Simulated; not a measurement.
The calculation used DFT PBE, scalar-relativistic, plane waves, PAW. All cells share a 420 eV cutoff and Γ-centred k meshes spaced at most about 0.3 Å⁻¹ (2π included). No spin polarisation.

Each guess is relaxed in cell and atoms at zero pressure, on a coarse mesh first where it starts far from rest and then on a converged one. The steps can't lower the symmetry of the start, but it can rise. Energies are static (0 K, no zero-point motion).

Two unrelaxed guesses for Al3BP4:

Guess 1.

```cif
data_structure
_symmetry_space_group_name_H-M 'Pmm2'
_symmetry_Int_Tables_number 25
_cell_length_a 3.6248
_cell_length_b 7.2496
_cell_length_c 5.1262
_cell_angle_alpha 90.000
_cell_angle_beta 90.000
_cell_angle_gamma 90.000
_cell_volume 134.71
loop_
_atom_site_label
_atom_site_type_symbol
_atom_site_symmetry_multiplicity
_atom_site_Wyckoff_symbol
_atom_site_fract_x
_atom_site_fract_y
_atom_site_fract_z
_atom_site_occupancy
Al1 Al 2 g 0.00000 0.75000 0.00000 1
Al2 Al 1 c 0.50000 0.00000 0.50000 1
B1 B 1 d 0.50000 0.50000 0.50000 1
P1 P 2 h 0.50000 0.75000 0.75000 1
P2 P 1 b 0.00000 0.50000 0.25000 1
P3 P 1 a 0.00000 0.00000 0.25000 1
```

Guess 2.

```cif
data_structure
_symmetry_space_group_name_H-M 'I-42m'
_symmetry_Int_Tables_number 121
_cell_length_a 5.1263
_cell_length_b 5.1263
_cell_length_c 10.2525
_cell_angle_alpha 90.000
_cell_angle_beta 90.000
_cell_angle_gamma 90.000
_cell_volume 269.42
loop_
_atom_site_label
_atom_site_type_symbol
_atom_site_symmetry_multiplicity
_atom_site_Wyckoff_symbol
_atom_site_fract_x
_atom_site_fract_y
_atom_site_fract_z
_atom_site_occupancy
Al1 Al 4 d 0.00000 0.50000 0.25000 1
Al2 Al 2 b 0.50000 0.50000 0.00000 1
B1 B 2 a 0.00000 0.00000 0.00000 1
P1 P 8 i 0.75000 0.75000 0.37500 1
```

Question: Where do they end, and which end is lower?

Answer: Guess 2 ends lower, by 33 meV/atom. Guess 1: Pmm2 at 16.8 Å³/atom → Pmm2 at 18.4 Å³/atom; Guess 2: I-42m at 16.8 Å³/atom → I-42m at 18.3 Å³/atom. Counting P atoms around Al and B (those within 1.25 times the shortest such distance or 1.15 times the sum of covalent radii), the end of guess 1 and the end of guess 2 both have Al 4, B 4. End of guess 1. Conventional cell: a = 3.688 Å, b = 7.472 Å, c = 5.332 Å. Around Al on a site of symmetry m lie 4 P at 2.34–2.37 Å; B has 2 P at 2.01 Å and 2 P at 2.14 Å; around P on a site of symmetry m lie 1 B at 2.01 Å and 3 Al at 2.36–2.42 Å; 3 more sites not described. End of guess 2. Conventional cell: a = 5.280 Å, c = 10.485 Å. Al on a site of symmetry -4 has 4 P at 2.36 Å; around B lie 4 P at 2.02 Å; P is surrounded by 1 B at 2.02 Å and 3 Al at 2.36–2.42 Å; 1 more site not described.

Cells without such a test can be saddle points. Shaken at random and relaxed again, the end of guess 2 came back.
